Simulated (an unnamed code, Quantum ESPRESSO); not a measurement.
Given: the input of a run of the unnamed code on TiO. Atoms were shifted at random by some hundredths of an Å from the given cell, which wasn't relaxed again for these runs. The cell comes from a database or a generator and needn't be the stable form of this composition.

File input.yaml:

```yaml
crystal:
  lattice:
    - [2.70834008, 0.0, 0.0]
    - [0.0, 2.70834008, 0.0]
    - [0.0, 0.0, 2.70834008]
  atoms:
    - { symbol: Ti, position: [0.012152, 0.002589, -0.003456] }
    - { symbol: O, position: [0.484695, 0.502138, 0.500343] }
hamiltonian:
  xc: pbe
  pseudopotentials: { kind: paw, paw: { folder: soft_1 } }
kpoints:
  mp_grid: { grid: [10, 10, 10] }
scf:
  occupations: { method: fermi_dirac, width: 0.05 }
output:
  forces: true
  stress: true
  eigenvalues: true
```

Potentials or basis: unnamed-code PAW soft_1.

Launch:

```sh
$ dft run input.yaml --threads 1 --pin off --max-ram 3584MiB --backend cpu --events-out ev --progress --plain --runs-dir out
```

Task: Translate it to Quantum ESPRESSO 7.5. Potentials or basis there: SSSP 1.3 efficiency PBE, cutoff 748 eV.

Result: As run (cutoffs and basis follow the program's own potentials, and thresholds, step limits or extra output files can differ):

File pw.in:

```
&CONTROL
  calculation = 'scf'
  prefix = 'pwscf'
  outdir = './tmp'
  pseudo_dir = './pseudo'
  tprnfor = .true.
  tstress = .true.
  disk_io = 'nowf'
/
&SYSTEM
  ibrav = 0
  nat = 2
  ntyp = 2
  ecutwfc = 55
  ecutrho = 440
  nbnd = 15
  occupations = 'smearing'
  smearing = 'fd'
  degauss = 0.00367493
/
&ELECTRONS
  conv_thr = 4d-10
  electron_maxstep = 120
  mixing_beta = 0.5
/
ATOMIC_SPECIES
Ti    47.8670 ti_pbe_v1.4.uspp.F.UPF
O     15.9990 O.pbe-n-kjpaw_psl.0.1.UPF
CELL_PARAMETERS angstrom
   2.7083400800    0.0000000000    0.0000000000
   0.0000000000    2.7083400800    0.0000000000
   0.0000000000    0.0000000000    2.7083400800
ATOMIC_POSITIONS crystal
Ti     0.0121520000    0.0025890000   -0.0034560000
O      0.4846950000    0.5021380000    0.5003430000
K_POINTS automatic
10 10 10 0 0 0
```

Potentials or basis: SSSP 1.3 efficiency PBE.

Launch:

```console
$ OMP_NUM_THREADS=1 pw.x -in pw.in > pw.out
```

Both were run:

|  | unnamed code | Quantum ESPRESSO |
| --- | --- | --- |
| Pressure | -13.1 GPa | -13.3 GPa |
| Largest force | 0.170 eV/Å | 0.169 eV/Å |
| Energy over the undisturbed cell | 3.1 meV/atom | 3.1 meV/atom |

The unnamed code's pressure holds a Pulay term of +0.39 GPa for its cutoff of 420 eV, which the other run lacks.

Where the unnamed code's input types no cutoff or centring, it takes its own default and a Γ-centred mesh.

The cell lies far from this level's equilibrium.

Pressure is positive in compression.

Wall-clock times with 2 atoms in the input: PBE single point in the unnamed code, 8.8 s on one thread of Intel Xeon at 2.3 GHz. The times give a sense of scale. The hosts were shared, and the unnamed code was a development build.
